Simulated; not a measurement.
Method: DFT PBE, scalar-relativistic, plane waves, PAW. All cells share a 420 eV cutoff and Γ-centred k meshes spaced at most about 0.3 Å⁻¹ (about 0.25 or finer for metals, 2π included). No spin polarisation in the final relaxations.

All energies are static (0 K, no zero-point motion). All come from trial cells, and lower structures may exist.

Question: These unrelaxed guesses for Al₄NF are each relaxed within their symmetry. Order them by the energy at which they end, lowest first.
1.

```
CELL_PARAMETERS angstrom
4.08729 0.00000 0.00000
0.00000 4.08729 0.00000
0.00000 0.00000 4.08729
ATOMIC_POSITIONS crystal
Al 0.15673 0.15673 0.84327
Al 0.15673 0.84327 0.15673
Al 0.84327 0.15673 0.15673
Al 0.84327 0.84327 0.84327
N 0.00000 0.00000 0.00000
F 0.50000 0.50000 0.50000
```

2.

```
CELL_PARAMETERS angstrom
3.40895 0.00000 0.00000
0.00000 3.40895 0.00000
0.00000 0.00000 5.87579
ATOMIC_POSITIONS crystal
Al 0.50000 0.00000 0.00000
Al 0.00000 0.50000 0.00000
Al 0.00000 0.00000 0.27700
Al 0.00000 0.00000 0.72300
N 0.00000 0.00000 0.00000
F 0.50000 0.50000 0.50000
```

3.

```
CELL_PARAMETERS angstrom
4.90991 0.00000 0.00000
-2.45495 4.25210 0.00000
0.00000 0.00000 4.02441
ATOMIC_POSITIONS crystal
Al 0.66667 0.33333 0.00000
Al 0.99951 0.49975 0.50000
Al 0.50025 0.49975 0.50000
Al 0.50025 0.00049 0.50000
N 0.33333 0.66667 0.00000
F 0.00000 0.00000 0.00000
```

4.

```
CELL_PARAMETERS angstrom
2.55087 -4.18436 0.00000
2.55087 4.18436 0.00000
0.00000 0.00000 3.98828
ATOMIC_POSITIONS crystal
Al 0.16943 0.83057 0.00000
Al 0.83057 0.16943 0.00000
Al 0.00000 0.50000 0.50000
Al 0.50000 0.00000 0.50000
N 0.00000 0.00000 0.50000
F 0.50000 0.50000 0.00000
```

Answer: 1 (ends in P-43m, 0 meV/atom), 4 (ends in Cmmm, 102 meV/atom), 3 (ends in P-6m2, 0.35 eV/atom), 2 (ends in P4/mmm, 0.45 eV/atom).

Cells relaxed within their symmetry can be saddle points. Some types were kept out of the candidates beforehand, so the set may lack a known form.

Cost: 4 of the runs behind this (PBE cell relaxation; inputs of 6 atoms) took 50 s to 2.7 min of wall time each, on one thread of Intel Xeon at 2.5 GHz (Skylake/Cascade Lake). Launch command: `dft run input.yaml --threads 1 --pin off --max-ram 2560MiB --backend cpu --events-out ev --progress --plain --runs-dir out`. The hosts were shared, and the program was a development build.
